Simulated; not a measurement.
InGaN2 as one 8-atom ordering (Cm) on the wurtzite lattice at its r2SCAN geometry, run in a plane-wave code at 2 levels of theory. These are computed values for a non-magnetic cell that may be hypothetical; none is a measurement.

The PBE+SOC input:
```yaml
crystal:
  lattice:
    - [6.2125962556, -1.6759032569, -0.041247105]
    - [6.2125962556, 1.6759032569, -0.041247105]
    - [-2.7615991114, 0.0, 5.1582686616]
  atoms:
    - { symbol: Ga, position: [0.9964128764, 0.9964128764, 0.332411058] }
    - { symbol: Ga, position: [0.2549249356, 0.2549249356, 0.91705757] }
    - { symbol: "N", position: [0.8129205015, 0.8129205015, 0.132077535] }
    - { symbol: "N", position: [0.0732188435, 0.0732188435, 0.7162398772] }
    - { symbol: In, position: [0.505604766, 0.505604766, 0.8357499248] }
    - { symbol: In, position: [0.7458065886, 0.7458065886, 0.4149685713] }
    - { symbol: "N", position: [0.3115899112, 0.3115899112, 0.6633559607] }
    - { symbol: "N", position: [0.5495215773, 0.5495215773, 0.238139503] }
kpoints:
  mp_grid: { grid: [8, 8, 6] }
  band_path:
    path:
      - [0.0, 0.0, 0.0]
      - [0.2735741668, -0.2735741668, 0.0]
      - [0.7264258332, 0.2735741668, 0.0]
      - [0.5, 0.5, 0.0]
      - [0.0, 0.0, 0.5]
      - [0.2496524128, -0.2496524128, 0.5]
      - [-0.2496524128, -0.7503475872, 0.5]
      - [-0.5, -0.5, 0.5]
      - [0.0, -0.5, 0.5]
    npoints: 1
hamiltonian:
  xc: pbe
scf:
  occupations: { method: fermi_dirac, width: 0.02 }
  n_extra_bands: 12
magnetization:
  noncollinear: true
  spin_orbit: true
output:
  forces: true
  stress: true
  eigenvalues: true
  write_density: true
  write_potential: true
  elf: true
  volumetric_format: npy
```

Main results, then, where recorded, the levels near the gap in eV from the Fermi energy (columns number the bands from 0), one row a point of the path (Γ, C, C₂, Y₂, M₂, D, D₂, A, L₂):
```
Crystal: 8 atoms, lattice volume = 107.031 Å³
Symmetry: 2 space group operations + 2 with time reversal
Magnetic group: BNS 8.33 (UNI 40)
```
```
Basis set: ecut = 420 eV, 2121 PW (Γ)
k-points: 114 of 384 (time reversal used)
SCF 1 converged in 10 iterations: F = -20302.595775 eV  dr2 = 6.28e-8
Free energy (F): -20302.595775 eV
Fermi energy:    9.997341 eV
--- Forces (eV/Å), atoms counted from 1 ---
  atom   1  Ga    -0.02321      0.00000    -0.00994
  atom   2  Ga    -0.04777      0.00000      0.07541
  atom   3  N     -0.02310      0.00000      0.01757
  atom   4  N     -0.00868      0.00000      0.01201
  atom   5  In      0.00821      0.00000      0.00936
  atom   6  In      0.02588      0.00000    -0.06027
  atom   7  N       0.05006      0.00000    -0.02970
  atom   8  N       0.01861      0.00000    -0.01444
--- Stress (GPa, compression-positive) ---
        4.861710       0.000000       0.030995
        0.000000       4.764944       0.000000
        0.030995       0.000000       4.786698
  P = ⅓ Tr σ = 4.8045 GPa (48.045 kbar)
```
```tsv
band_64	band_65	band_66	band_67	band_68	band_69	band_70	band_71	band_72	band_73	band_74	band_75	band_76	band_77
-1.033	-1.033	-0.502	-0.502	-0.278	-0.278	-0.254	-0.254	0.241	0.241	2.898	2.898	3.396	3.396
-2.506	-2.496	-2.344	-2.317	-1.862	-1.826	-1.634	-1.568	4.335	4.339	4.540	4.569	4.970	4.982
-2.506	-2.496	-2.344	-2.317	-1.862	-1.826	-1.634	-1.568	4.335	4.339	4.540	4.569	4.970	4.982
-0.846	-0.846	-0.786	-0.786	-0.722	-0.722	-0.553	-0.553	2.563	2.563	2.720	2.720	4.266	4.266
-1.194	-1.194	-1.101	-1.101	-1.026	-1.026	-0.713	-0.713	2.694	2.694	3.037	3.037	4.460	4.460
-1.978	-1.945	-1.746	-1.731	-1.502	-1.491	-1.255	-1.240	3.153	3.159	3.456	3.469	3.856	3.880
-1.978	-1.945	-1.746	-1.731	-1.502	-1.491	-1.255	-1.240	3.153	3.159	3.456	3.469	3.856	3.880
-1.480	-1.480	-1.057	-1.057	-0.786	-0.786	-0.676	-0.676	2.915	2.915	3.134	3.134	4.665	4.665
-2.034	-2.034	-1.954	-1.954	-1.743	-1.743	-1.183	-1.183	3.320	3.320	3.448	3.448	4.086	4.086
```

PBE+SOC gives a direct gap of 0.50 eV at Γ.

r2SCAN. Against the first input these blocks differ (the band path and keys that only write files left aside):
```yaml
hamiltonian:
  xc: r2scan
scf:
  occupations: { method: fixed }
  n_extra_bands: 6
```
(magnetization left out)

```
Basis set: ecut = 500 eV, 2717 PW (Γ)
k-points: 114 of 384 (time reversal used)
SCF 1 converged in 7 iterations: F = -20345.954023 eV  dr2 = 8.69e-8
Free energy (F): -20345.954023 eV
Fermi energy:    9.500666 eV
--- Forces (eV/Å), atoms counted from 1 ---
  atom   1  Ga      0.00015      0.00000    -0.00054
  atom   2  Ga    -0.00078      0.00000      0.00038
  atom   3  N     -0.00030      0.00000    -0.00005
  atom   4  N     -0.00014      0.00000      0.00043
  atom   5  In      0.00012      0.00000    -0.00049
  atom   6  In      0.00019      0.00000    -0.00033
  atom   7  N       0.00054      0.00000    -0.00021
  atom   8  N       0.00032      0.00000      0.00082
--- Stress (GPa, compression-positive) ---
       -0.000169       0.000000       0.002183
        0.000000      -0.003852       0.000000
        0.002183       0.000000      -0.003828
  P = ⅓ Tr σ = -0.0026 GPa (-0.026 kbar)
```
```tsv
band_32	band_33	band_34	band_35	band_36	band_37	band_38
-0.799	-0.243	-0.020	0.000	0.814	3.608	4.078
-2.301	-2.122	-1.624	-1.369	5.034	5.264	5.673
-2.301	-2.122	-1.624	-1.369	5.034	5.264	5.673
-0.600	-0.538	-0.481	-0.305	3.204	3.376	5.016
-0.954	-0.871	-0.788	-0.469	3.331	3.697	5.215
-1.748	-1.510	-1.274	-1.016	3.832	4.148	4.547
-1.748	-1.510	-1.274	-1.016	3.832	4.148	4.547
-1.264	-0.826	-0.539	-0.432	3.561	3.813	5.390
-1.828	-1.744	-1.519	-0.951	3.989	4.136	4.814
```

The r2SCAN gap is direct at Γ: 0.81 eV. The mean stress is close to zero (0.00 GPa).

Totals of different functionals, or with and without spin-orbit coupling, can't be compared.

Only the levels marked +SOC include spin-orbit coupling.

Timing: 5 timed runs behind this (inputs of 8 atoms) took 5.5 to 43 s of wall time each (median 30 s), on 4 threads of AMD EPYC 9B45 (Zen 5). Of these: PBE band structure, 5.5 s; r2SCAN single point, 10 s; r2SCAN relaxation, 30 s; PBE relaxation, 43 s. Launch command: `dft run input.yaml --threads 4 --pin off --max-ram 6451MiB --backend cpu --events-out ev --progress --plain --runs-dir out`. This isn't a like-for-like benchmark. The hosts were shared, so the times are rough. The program was a development build.
